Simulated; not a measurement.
# Equation of state of potassium, simple cubic

All numbers below come from an electronic-structure code, DFT, BLYP, plane waves (420 eV) with PAW, scalar-relativistic. The PAW files were generated under PBE, with cores re-solved for the functional.

The cell is scaled uniformly from the relaxed one, with fractional coordinates and shape fixed. Energies are extrapolated to zero smearing, pressures are those at the given smearing. Magnetic state: spin not included.

```
V (Å³/atom)  E − E₀ (meV/atom)  P (GPa)
     75.421                8.9     0.34
     78.850                3.5     0.20
     82.278                0.7     0.09
     85.706                0.0     0.00
     89.134                1.1    -0.07
     92.563                3.5    -0.13
     95.991                7.1    -0.18
```

**Question.** Fit a third-order Birch-Murnaghan equation.

**Answer.** V₀ = 85.23 Å³/atom, B₀ = 2.1 GPa, B₀′ = 4.1.

Run times: 7 timed runs behind this (BLYP equation of state) took 0.84 to 1.3 s of wall time each (median 0.87 s), on 2 threads of Arm Neoverse V1. The hosts were shared with other jobs. The program was a development build.
